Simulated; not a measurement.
Sc2C:

```xyz
3
Lattice="0.0000 2.8209 2.8209 2.8209 0.0000 2.8209 2.8209 2.8209 0.0000" Properties=species:S:1:pos:R:3 pbc="T T T"
Sc    4.2314    4.2314    4.2314
Sc    1.4105    1.4105    1.4105
C     0.0000    0.0000    0.0000
```

The cell was built by a generator and needn't be a form met in nature.

| Quantity | Value |
| --- | --- |
| Program | unnamed code |
| Task | relaxation of cell and atoms |
| Functional | PBEsol |
| Potentials or basis | built-in PAW |
| Cutoff | 420 eV (not typed: the program's choice for these potentials) |
| k mesh | 8 × 8 × 8 |
| Occupations | fermi-dirac, width 0.05 eV |
| Spin | no spin polarisation |

At the start: volume 14.97 Å³/atom.

Problem. Where does the relaxation end?

Solution. It ends after 5 steps and the volume is 14.48 Å³/atom (-3.3 %); space group Fm-3m (No. 225, to 0.05 Å).

The path:
```tsv
step	energy change (eV)	largest force (eV/Å)	volume (Å³)
1	0.0000	0.0000	44.90
2	-0.0179	0.0000	42.94
3	-0.0198	0.0000	43.46
4	-0.0198	0.0000	43.43
5	-0.0188	0.0000	43.43
```

Final structure:
```
Sc C
1.0
     0.00000    2.78997    2.78997
     2.78997    0.00000    2.78997
     2.78997    2.78997    0.00000
Sc C
2 1
Direct
  0.75000 0.75000 0.75000
  0.25000 0.25000 0.25000
  0.00000 0.00000 0.00000
```

Caveat: the plane-wave basis is chosen anew once the cell has moved, so the energies of steps on either side of that aren't comparable; the PAW data sets come from PBE, with cores solved anew for the run's functional, which leaves a small shift of forces and pressure.

Cost: the PBEsol cell relaxation behind this (3 atoms in its input) needed 3.7 s of wall time on 2 threads of Arm Neoverse V2, with a peak memory of 0.32 GiB. Command: `dft run input.yaml --threads 2 --pin off --max-ram 5632MiB --backend cpu --events-out ev --progress --plain --runs-dir out`. The host was shared, and the program was a development build.
